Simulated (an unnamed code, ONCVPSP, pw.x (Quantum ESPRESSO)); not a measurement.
**Al: does the ONCV potential hold in the solid?**

ONCVPSP 4.0.1 input, shortened (lines: element, Z, core and valence counts, functional; n l f; lmax; l rc ep ncon nbas qcut; lloc lpopt rc5 dvloc0; l nproj debl; icmod fcfact rcfact), PBE, scalar-relativistic:

```
  Al 13.00    3    2        4      upf
    1    0    2.00
    2    0    2.00
    2    1    6.00
    3    0    2.00
    3    1    1.00
    2
    0    2.05    0.00    3    6    2.60
    1    2.65    0.00    5   10    2.90
    2    2.50    0.26    4    8    3.90
    0    5    2.05    0.00
    0    0    3.50
    1    2    1.80
    2    2    1.50
    0    0.00    0.00
```

Atomic tests: cutoffs needed: 9.2 Ha and 22 Ha (the cutoffs (Ha) at which the residual kinetic energy of the hardest occupied pseudo-wave falls to 1 and 0.1 mHa per electron); ghost test: no bound ghost flagged; no localised positive-energy state flagged; largest excitation error: +21 meV (all-electron minus pseudo) for 3s1 3p0, out of 4 test configurations.

Crystal test: fcc Al in pw.x 7.5, no spin, 14³ k-points, Fermi–Dirac smearing 0.01 Ry, cutoffs 55/220 Ry. The reference is all-electron LAPW (unnamed code) with the same functional, mesh and smearing; V0 and B0 come from Birch–Murnaghan fits to the pressures at five volumes. Errors are pseudo minus all-electron; Δ is the rms difference of the E(V) curves that follow from these fits, minima aligned, over ±6 % about the mean V0. Mesh and smearing are coarse, so the numbers serve the comparison and aren't converged zero-temperature values; the lattice is a test structure that the element need not adopt.

```csv
V (Å³/atom),P all-electron (GPa),P pseudo (GPa)
15.701,4.22,4.63
16.114,1.87,2.28
16.527,-0.17,0.24
16.940,-1.94,-1.53
17.353,-3.46,-3.07
```

All-electron: a0 = 4.040 Å (V0 = 16.49 Å³/atom), B0 = 76.6 GPa.

Pseudopotential: mean pressure error (GPa): +0.40; a0 (Å): 4.048; a0 error (%): +0.18; B0 error (%): -2.3; Δ (meV/atom): 1.5.

Question: At the middle volume, how do free energy and pressure move when the wave cutoff is lowered (ecutrho kept at four times it)?

Answer:

```json
{"cutoff (Ry)": "25", "shift of F (meV/atom)": "+26.5", "shift of P (GPa)": "-0.01"}
{"cutoff (Ry)": "33", "shift of F (meV/atom)": "+18.3", "shift of P (GPa)": "-0.41"}
{"cutoff (Ry)": "44", "shift of F (meV/atom)": "+1.5", "shift of P (GPa)": "-0.12"}
```

The run at the middle volume (104 k-points, 6 iterations) took about 11 s on one core of a shared host (Intel(R) Xeon(R) Processor @ 2.60GHz, 24 threads, 31 GiB, load 12).
